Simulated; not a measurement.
# LuGe₂Pd₂ single point

Input file of the program:

```yaml
crystal:
  lattice:
    - [0.0, 4.124431, 0.0]
    - [4.124431, 0.0, 0.0]
    - [2.062215, 2.062215, -5.00482]
  atoms:
    - { symbol: Ge, position: [0.37, 0.37, 0.26] }
    - { symbol: Ge, position: [0.63, 0.63, 0.74] }
    - { symbol: Lu, position: [0.0, 0.0, 0.0] }
    - { symbol: Pd, position: [0.75, 0.25, 0.5] }
    - { symbol: Pd, position: [0.25, 0.75, 0.5] }
  symmetry: { tolerance: 0.0003 }
kpoints:
  mp_grid: { grid: [7, 7, 7], shift: [0, 0, 0] }
  band_path:
    path:
      - [0.0, 0.0, 0.0]
      - [0.5, 0.5, 0.5]
      - [0.5, 0.5, 0.25]
      - [0.0, 0.5, 0.0]
      - [0.0, 0.0, 0.0]
      - [0.0, 0.0, -0.5]
      - [0.0, 0.41510909, -0.29244545]
      - [0.0, 0.58489091, 0.29244545]
      - [0.0, 0.0, 0.0]
      - [0.5, 0.5, 0.5]
      - [0.41510909, 0.58489091, 0.5]
    npoints: 6
magnetization:
  spin_polarized: false
scf:
  occupations: { method: cold, width: 0.012 }
  lower_state_search: "off"
  max_iter: 200
hamiltonian:
  pseudopotentials: { kind: paw }
  xc: pbe
basis:
  ecutwfc: 420
  fft_grid_basis: typed
output:
  forces: true
  stress: true
  eigenvalues: true
  bader: true
  populations: true
  elf: true
  write_potential: true
  volumetric_format: npy
  dos:
    e_range: [-12, 8]
    de: 0.05
    projected: { site_lists: { Ge: [Ge], Lu: [Lu], Pd: [Pd] } }
checkpoint:
  read: saved_state
```

The run starts from an earlier solution of this cell. 

Excerpt of what it printed:

```
SCF iter   1: F=—  Δρ=1.85e-3  dr2=4.04e-3
SCF iter   2: F=—  S|Δr|=    0.00e0  Δρ=9.48e-4  dr2=1.06e-3
SCF iter   3: F=—  S|Δr|=    0.00e0  Δρ=2.59e-4  dr2=4.34e-5
SCF iter   4: F=—  S|Δr|=    0.00e0  Δρ=1.42e-4  dr2=1.44e-5
SCF iter   5: F=—  S|Δr|=    0.00e0  Δρ=5.13e-5  dr2=2.07e-6
SCF iter   6: F=—  S|Δr|=    0.00e0  Δρ=1.76e-5  dr2=2.59e-7
SCF iter   7: F=-37271.0453 eV  S|Δr|=    0.00e0  Δρ=5.14e-6  dr2=2.14e-8
Free energy (F): -37271.0453 eV
Harris-Foulkes:  -37271.0453 eV  (|F-HF|=2.55e-9)
Internal energy: -37271.0453 eV  (E = F + TS)
E sigma→0 (E₀):  -37271.0453 eV
Entropy (-TS):   0.0000 eV (0.001 meV/atom)
Fermi energy:    17.2355 eV
--- Per-component energies (eV) ---
  E_band       = -402.7056
  E_kinetic    = 1679.7711
  E_local      = -14362.6197  (includes V_loc(G=0)·N_el)
  E_nonlocal   = 1847.5998
  E_hartree    = 6092.9908
  E_xc         = -713.0387
  E_vxc        = -819.5847  (∫ρ·V_xc dr)
  E_paw        = -18915.7978  (= ΣΔE_a)
  E_vpaw       = -933.8524  (= ΣTr[D̂ρ^β])
  E_aug_tail   = 0.0011  (compensation charges beyond the density's cutoff)
  E_ewald      = -12899.9517
  E_smearing   = 0.0000  (= −TS)
--- Forces (eV/Å), atoms counted from 1 ---
  atom   1  Ge     0.0000     0.0000     2.7511
  atom   2  Ge     0.0000     0.0000    -2.7511
  atom   3  Lu     0.0000     0.0000     0.0000
  atom   4  Pd     0.0000     0.0000     0.0000
  atom   5  Pd     0.0000     0.0000     0.0000
--- Stress (GPa, compression-positive) ---
       16.7640       0.0000       0.0000
        0.0000      16.7640       0.0000
        0.0000       0.0000       8.3223
  P = ⅓ Tr σ = 13.9501 GPa (139.501 kbar)
--- Löwdin populations: 5 sites ---
  site symbol       q [e]
     0     Ge     14.6846
     1     Ge     14.6846
     2     Lu     24.7389
     3     Pd     17.2601
     4     Pd     17.2601
  spilling = 0.0042 (of n_electrons = 89.0000)
```

Origin: a known structure type with other elements, at an estimated volume, so it need not be a known compound. Caveats: atoms or cell far from equilibrium.

Cost: the run behind this (5 atoms in its input) took 61 s on one thread (processor not recorded). The program was a development build.
